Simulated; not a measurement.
Computed with an electronic-structure code (plane waves, PAW, 420 eV cutoff): PBEsol, scalar-relativistic, no spin polarisation, Γ-centred 10×10×8 mesh, 0.05 eV Gaussian smearing. The datasets are the program's generated set soft_2.

The calculation on XN, where X is one element, gave:

```
Space group                                           : Cmcm (No. 63)
Conventional cell                                     : a = 3.555 Å, b = 11.437 Å, c = 3.691 Å, α = 90.00°, β = 90.00°, γ = 90.00°
Volume                                                : 18.76 Å³/atom
Band gap                                              : 0.17 eV
Smallest direct gap                                   : 0.60 eV
f electrons (orthogonalised atomic orbitals)          : X 0.30
Formation energy from the elements (0 K, uncorrected) : -1.25 eV/atom
```

Sites: X on 4c, N on 4c.

Problem. Which element is X?
A. Ba
B. Cs
C. La
D. Ce

Solution. C. X is La, so the compound is LaN.

The start was a prototype's sites filled with these elements. The Crystallography Open Database lists the compound in space group Fm-3m (rock salt), so this is a trial structure.

These numbers lack spin–orbit coupling.

Time and hardware: the PBEsol single point behind this (4 atoms in its input) took 21 s of wall time on 4 threads (processor not recorded). Command: `dft run input.yaml --threads 4 --pin off --max-ram 4096MiB --backend cpu --events-out ev --progress --plain --runs-dir out`. The program was a development build.
